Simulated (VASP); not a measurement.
# Si2HC2 in VASP: a series of runs

One slab, Si2HC2, is run at these levels: LDA, r2SCAN; tasks: single point.

All numbers are computed with VASP 6.6.1; they aren't measurements. Logs are shortened: lines on timing, memory, paths and dates and some standing lists are left out, and cuts for length are marked.

## Step 1: The structure

The cell holds a slab with vacuum, 10 atoms: a = 3.080 Å, b = 3.080 Å, c = 23.790 Å, α = 90.00°, β = 90.00°, γ = 120.00°.

## Step 2: Single point, LDA

File INCAR:

```
SYSTEM = Si2HC2
ALGO     = Fast           ! electronic algorithm
EDIFF    = 1E-6           ! SCF threshold, eV
ENCUT    = 450            ! plane-wave cutoff, eV
ISIF     = 2              ! what is computed and relaxed
ISMEAR   = 0              ! smearing method
LASPH    = .True.         ! aspherical terms in the spheres
LCHARG   = .False.        ! write CHGCAR
LREAL    = .False.        ! projectors in reciprocal space
LWAVE    = .False.        ! write WAVECAR
NELM     = 80             ! most SCF steps
PREC     = Accurate       ! precision mode
SIGMA    = 0.05           ! smearing width, eV
```

File KPOINTS:

```
k-points
0
Gamma
  8 8 1
  0 0 0
```

File POSCAR:

```
Si2HC2
1.0
    3.0800000000      0.0000000000      0.0000000000
   -1.5400000000      2.6673580000      0.0000000000
    0.0000000000      0.0000000000     23.7900000000
C Si H
4 4 2
Direct
    0.0000000000      0.0000000000      0.3222440000
    0.3333330000      0.6666670000      0.4256450000
    0.6666670000      0.3333330000      0.5311100000
    0.3333330000      0.6666670000      0.6360420000
    0.3333330000      0.6666670000      0.3467140000
    0.6666670000      0.3333330000      0.4519150000
    0.3333330000      0.6666670000      0.5570630000
    0.0000000000      0.0000000000      0.6616090000
    0.0000000000      0.0000000000      0.7277914128
    0.0000000000      0.0000000000      0.2755510000
```

Potentials or basis: VASP PAW LDA potentials, release 64 (C, Si, H).

The run is started by

```console
$ cat potpaw_LDA.64/C/POTCAR potpaw_LDA.64/Si/POTCAR potpaw_LDA.64/H/POTCAR > POTCAR
$ mpirun -np 1 vasp_std > vasp.out
```

OUTCAR:

```text
SYSTEM = Si2HC2
   EDIFF = 1E-6
   ENCUT = 450
   ISIF = 2
   ISMEAR = 0
   LASPH = .True.
   LREAL = .False.
   NELM = 80
   PREC = Accurate

 ion  position               nearest neighbor table
   1  0.000  0.000  0.322-  10 1.11   5 1.87   5 1.87   5 1.87
   2  0.333  0.667  0.426-   5 1.88   6 1.88   6 1.88   6 1.88
   3  0.667  0.333  0.531-   7 1.88   7 1.88   7 1.88   6 1.88
   4  0.333  0.667  0.636-   7 1.88   8 1.88   8 1.88   8 1.88
   5  0.333  0.667  0.347-   1 1.87   1 1.87   1 1.87   2 1.88   6 3.07   6 3.07   6 3.07
   6  0.667  0.333  0.452-   3 1.88   2 1.88   2 1.88   2 1.88   7 3.07   7 3.07   7 3.07   5 3.07
                             5 3.07   5 3.07
   7  0.333  0.667  0.557-   4 1.88   3 1.88   3 1.88   3 1.88   8 3.06   8 3.06   8 3.06   6 3.07
                             6 3.07   6 3.07
   8  0.000  0.000  0.662-   9 1.57   4 1.88   4 1.88   4 1.88   7 3.06   7 3.06   7 3.06
   9  0.000  0.000  0.728-   8 1.57
  10  0.000  0.000  0.276-   1 1.11

  LATTYP: Found a hexagonal cell.
 ALAT       =     3.0800000000
 C/A-ratio  =     7.7240259740

  Lattice vectors:

 A1 = (   3.0800000000,   0.0000000000,   0.0000000000)
 A2 = (  -1.5400000000,   2.6673580000,   0.0000000000)
 A3 = (   0.0000000000,   0.0000000000,  23.7900000000)

Analysis of symmetry for initial positions (statically):
=====================================================================
 Subroutine PRICEL returns:
 Original cell was already a primitive cell.

 Routine SETGRP: Setting up the symmetry group for a
 hexagonal supercell.

 Subroutine GETGRP returns: Found  6 space group operations
 (whereof  6 operations were pure point group operations)
 out of a pool of 24 trial point group operations.

The static configuration has the point symmetry C_3v.

Analysis of symmetry for dynamics (positions and initial velocities):
=====================================================================
 Subroutine PRICEL returns:
 Original cell was already a primitive cell.

 Routine SETGRP: Setting up the symmetry group for a
 hexagonal supercell.

 Subroutine GETGRP returns: Found  6 space group operations
 (whereof  6 operations were pure point group operations)
 out of a pool of 24 trial point group operations.

The dynamic configuration has the point symmetry C_3v.

 Subroutine INISYM returns: Found  6 space group operations
 (whereof  6 operations are pure point group operations),
 and found     1 'primitive' translations

----------------------------------------------------------------------------------------

                                     Primitive cell

  volume of cell :     195.4459

  direct lattice vectors                    reciprocal lattice vectors
     3.080000000  0.000000000  0.000000000     0.324675325  0.187451403  0.000000000
    -1.540000000  2.667358000  0.000000000     0.000000000  0.374902806  0.000000000
     0.000000000  0.000000000 23.790000000     0.000000000  0.000000000  0.042034468

  length of vectors
     3.080000000  3.079999789 23.790000000     0.374902781  0.374902806  0.042034468

  position of ions in fractional coordinates (direct lattice)
     0.000000000  0.000000000  0.322244000
     0.333333000  0.666667000  0.425645000
     0.666667000  0.333333000  0.531110000
     0.333333000  0.666667000  0.636042000
     0.333333000  0.666667000  0.346714000
     0.666667000  0.333333000  0.451915000
     0.333333000  0.666667000  0.557063000
     0.000000000  0.000000000  0.661609000
     0.000000000  0.000000000  0.727791413
     0.000000000  0.000000000  0.275551000

  ion indices of the primitive-cell ions
   primitive index   ion index
                 1           1
                 2           2
                 3           3
                 4           4
                 5           5
                 6           6
                 7           7
                 8           8
                 9           9
                10          10

----------------------------------------------------------------------------------------

 KPOINTS: k-points

Automatic generation of k-mesh.
 Grid dimensions read from file:
 generate k-points for:    8    8    1

 Generating k-lattice:

  Cartesian coordinates                     Fractional coordinates (reciprocal lattice)
     0.040584416  0.023431425  0.000000000     0.125000000 -0.000000000  0.000000000
     0.000000000  0.046862851  0.000000000     0.000000000  0.125000000  0.000000000
     0.000000000  0.000000000  0.042034468     0.000000000  0.000000000  1.000000000

  Length of vectors
     0.046862848  0.046862851  0.042034468

  Shift w.r.t. Gamma in fractional coordinates (k-lattice)
     0.000000000  0.000000000  0.000000000

 Subroutine IBZKPT returns following result:
 ===========================================

 Found     10 irreducible k-points:

 Following reciprocal coordinates:
            Coordinates               Weight
  0.000000  0.000000  0.000000      1.000000
  0.125000  0.000000  0.000000      6.000000
  0.250000  0.000000  0.000000      6.000000
  0.375000  0.000000  0.000000      6.000000
  0.500000  0.000000  0.000000      3.000000
  0.125000  0.125000  0.000000      6.000000
  0.250000  0.125000  0.000000     12.000000
  0.375000  0.125000  0.000000     12.000000
  0.250000  0.250000  0.000000      6.000000
  0.375000  0.250000  0.000000      6.000000
   k-points           NKPTS =     10   k-points in BZ     NKDIM =     10   number of bands    NBANDS=     23
   number of dos      NEDOS =    301   number of ions     NIONS =     10
   total plane-waves  NPLWV =  96768
   dimension x,y,z NGX =    24 NGY =   24 NGZ =  168
   dimension x,y,z NGXF=    48 NGYF=   48 NGZF=  336
   ions per type =               4   4   2
   NGX,Y,Z   is equivalent  to a cutoff of  12.95, 12.95, 11.74 a.u.
   NGXF,Y,Z  is equivalent  to a cutoff of  25.91, 25.91, 23.48 a.u.
 SYSTEM =  Si2HC2
   PREC   = accura    normal or accurate (medium, high low for compatibility)
   ISTART =      0    job   : 0-new  1-cont  2-samecut
   ICHARG =      2    charge: 1-file 2-atom 10-const
   ISPIN  =      1    spin polarized calculation?
   LNONCOLLINEAR =      F non collinear calculations
   LSORBIT =      F    spin-orbit coupling
   LASPH  =      T    aspherical Exc in radial PAW
   ENCUT  =  450.0 eV  33.07 Ry    5.75 a.u.   5.33  5.33 41.15*2*pi/ulx,y,z
   NELM   =     80;   NELMIN=  2; NELMDL= -5     # of ELM steps
   EDIFF  = 0.1E-05   stopping-criterion for ELM
   LREAL  =      F    real-space projection
   EDIFFG = 0.1E-04   stopping-criterion for IOM
   NSW    =      0    number of steps for IOM
   IBRION =     -1    ionic relax: 0-MD 1-quasi-New 2-CG
   NFREE  =      0    steps in history (QN), initial steepest desc. (CG)
   ISIF   =      2    stress and relaxation
   ISYM   =      2    0-nonsym 1-usesym 2-fastsym
   POTIM  = 0.5000    time-step for ionic-motion
   TEBEG  =    0.0;   TEEND  =   0.0 temperature during run
   PSTRESS=    0.0 pullay stress
   NELECT =      34.0000    total number of electrons
   NUPDOWN=      -1.0000    fix difference up-down
   EMIN   =  10.00;   EMAX   =-10.00  energy-range for DOS
   EFERMI =   0.00;   METHOD = LEGACY
   ISMEAR =     0;   SIGMA  =   0.05  broadening in eV -4-tet -1-fermi 0-gaus
   EFERMI_NEDOS =   21; number of points for ismear=-14 and -15
   IALGO  =     68    algorithm
   IMIX   =      4    mixing-type and parameters
     AMIX     =   0.40;   BMIX     =  1.00
     AMIX_MAG =   1.60;   BMIX_MAG =  1.00
  volume/ion in A,a.u.               =      19.54       131.89
  Fermi-wavevector in a.u.,A,eV,Ry     =   0.913887  1.726995 11.363433  0.835189
  Thomas-Fermi vector in A             =   2.038450
   LORBIT       =      0    0 simple, 1 ext, 2 COOP (PROOUT), +10 PAW based schemes
   GGA     = CA    functional components
   LHFCALC =     F    Hartree Fock is set to
   AEXX    =    0.0000 exact exchange contribution
   IVDW    =     0    specifies the selected vdW correction
   LEPSILON=     F    determine dielectric tensor
   LRPA    =     F    only Hartree local field effects (RPA)
 non-spin polarized calculation
 RMM-DIIS sequential band-by-band and
 Gauss-broadening in eV      SIGMA  =   0.05
  energy-cutoff  :      450.00
  volume of cell :      195.45
 maximum number of plane-waves:      4283
 NGX is ok and might be reduce to    24
   NGX = 11   NGY = 11   NGZ = 83

 number of electron      34.0000000 magnetization

 Free energy of the ion-electron system (eV)
  ---------------------------------------------------
  ext. energy  EPLUGINS =         0.00000000
  ---------------------------------------------------
  free energy    TOTEN  =       -73.34775159 eV

  energy without entropy =      -73.34775159  energy(sigma->0) =      -73.34775159

 E-fermi :   0.7564     XC(G=0):  -5.9385

 val. band max:        0.5022945350   @ k =   0.0000   0.0000   0.0000
 cond. band min:       2.9861033019   @ k =   0.5000   0.0000   0.0000
 fundamental gap:      2.4838087669
 Fermi energy:         0.7563964021

 k-point     1 :       0.0000    0.0000    0.0000
  band No.  band energies     occupation
      1     -14.6110      2.00000
      2     -13.9591      2.00000
      3     -12.9531      2.00000
      4     -11.7750      2.00000
      5      -7.6245      2.00000
      6      -6.1896      2.00000
[... 15 lines left out ...]
     22       6.6161      0.00000
     23       7.3002      0.00000

 k-point     2 :       0.1250    0.0000    0.0000
  band No.  band energies     occupation
      1     -14.3416      2.00000
      2     -13.6955      2.00000
      3     -12.7020      2.00000
      4     -11.5383      2.00000
      5      -7.3965      2.00000
      6      -6.0084      2.00000
[... 15 lines left out ...]
     22       6.7806      0.00000
     23       7.5143      0.00000

 k-point     3 :       0.2500    0.0000    0.0000
  band No.  band energies     occupation
      1     -13.5505      2.00000
      2     -12.9255      2.00000
      3     -11.9794      2.00000
      4     -10.8722      2.00000
      5      -6.7999      2.00000
      6      -5.6903      2.00000
[... 15 lines left out ...]
     22       6.3461      0.00000
     23       6.6346      0.00000

 k-point     4 :       0.3750    0.0000    0.0000
  band No.  band energies     occupation
      1     -12.3199      2.00000
      2     -11.7542      2.00000
      3     -10.9579      2.00000
      4     -10.0573      2.00000
      5      -6.9895      2.00000
      6      -6.5254      2.00000
[... 15 lines left out ...]
     22       5.8253      0.00000
     23       6.5431      0.00000

 k-point     5 :       0.5000    0.0000    0.0000
  band No.  band energies     occupation
      1     -11.2330      2.00000
      2     -10.8752      2.00000
      3     -10.4587      2.00000
      4     -10.0138      2.00000
      5      -7.6724      2.00000
      6      -7.4401      2.00000
[... 70 lines left out ...]
 k-point     8 :       0.3750    0.1250    0.0000
  band No.  band energies     occupation
      1     -11.4685      2.00000
      2     -11.0002      2.00000
      3     -10.4306      2.00000
      4      -9.8452      2.00000
      5      -7.3607      2.00000
      6      -6.9941      2.00000
[... 15 lines left out ...]
     22       6.4405      0.00000
     23       6.7714      0.00000

 k-point     9 :       0.2500    0.2500    0.0000
  band No.  band energies     occupation
      1     -11.6281      2.00000
      2     -11.1206      2.00000
      3     -10.4436      2.00000
      4      -9.7348      2.00000
      5      -6.7165      2.00000
      6      -6.4327      2.00000
[... 15 lines left out ...]
     22       7.1566      0.00000
     23       7.4102      0.00000

 k-point    10 :       0.3750    0.2500    0.0000
  band No.  band energies     occupation
      1     -10.5873      2.00000
      2     -10.3777      2.00000
      3     -10.0575      2.00000
      4      -9.8771      2.00000
      5      -7.0271      2.00000
      6      -6.9634      2.00000
[... 15 lines left out ...]
     22       6.6939      0.00000
     23       7.4320      0.00000

------------------------ aborting loop because EDIFF is reached ----------------------------------------

  FORCE on cell =-STRESS in cart. coord.  units (eV):
  Direction    XX          YY          ZZ          XY          YZ          ZX
  --------------------------------------------------------------------------------------
  -------------------------------------------------------------------------------------
  Total       -1.6384266     -1.6384263     -1.7039681      0.0000000      0.0000000      0.0000000
  in kB      -13.4310851    -13.4310827    -13.9683652      0.0000000      0.0000000      0.0000000
  external PRESSURE =     -13.6101777 kB  Pullay stress =       0.0000000 kB

 VOLUME and BASIS-vectors are now :
 -----------------------------------------------------------------------------
  energy-cutoff  :      450.00
  volume of cell :      195.45
      direct lattice vectors                 reciprocal lattice vectors
     3.080000000  0.000000000  0.000000000     0.324675325  0.187451403  0.000000000
    -1.540000000  2.667358000  0.000000000     0.000000000  0.374902806  0.000000000
     0.000000000  0.000000000 23.790000000     0.000000000  0.000000000  0.042034468

 POSITION                                       TOTAL-FORCE (eV/Angst)
 -----------------------------------------------------------------------------------
      0.00000      0.00000      7.66618        -0.000000      0.000000      0.003874
     -0.00000      1.77824     10.12609         0.000000     -0.000000      0.002055
      1.54000      0.88912     12.63511        -0.000000      0.000000      0.003946
     -0.00000      1.77824     15.13144         0.000000     -0.000000      0.035398
     -0.00000      1.77824      8.24833        -0.000000      0.000000     -0.004180
      1.54000      0.88912     10.75106         0.000000     -0.000000     -0.000718
     -0.00000      1.77824     13.25253        -0.000000      0.000000     -0.010180
      0.00000      0.00000     15.73968        -0.000000     -0.000000      0.930387
      0.00000      0.00000     17.31416        -0.000000     -0.000000     -0.959799
      0.00000      0.00000      6.55536        -0.000000     -0.000000     -0.000783
 -----------------------------------------------------------------------------------
    total drift:                                0.000482     -0.000279      0.000055

  FREE ENERGIE OF THE ION-ELECTRON SYSTEM (eV)
  ---------------------------------------------------
  free  energy   TOTEN  =       -73.3477515923 eV

  energy  without entropy=      -73.3477515923  energy(sigma->0) =      -73.34775159
```

Run time: 30 s. Hardware: 1 thread of Intel Xeon 6975P-C (Granite Rapids), shared host; peak memory 0.23 GiB.

What came out:

```
Free energy            : -73.3478 eV
Largest force          : 0.960 eV/Å
Band gap on the k mesh : 2.48 eV, indirect (least direct gap 3.69 eV)
```

Forces in eV/Å, atoms in the order of the input:
```
C    0.000  0.000  0.004
C    0.000  0.000  0.002
C    0.000  0.000  0.004
C    0.000  0.000  0.035
Si   0.000  0.000 -0.004
Si   0.000  0.000 -0.001
Si   0.000  0.000 -0.010
Si   0.000  0.000  0.930
H    0.000  0.000 -0.960
H    0.000  0.000 -0.001
```

Caveat: the cutoff is under 1.25 times the usual one of these potentials, so pressure, stress and relaxed cells hold a basis-set (Pulay) error. Expect the measured gap to be larger: semilocal functionals such as LDA lack the derivative discontinuity.

(Continued in part 2 of 2.)
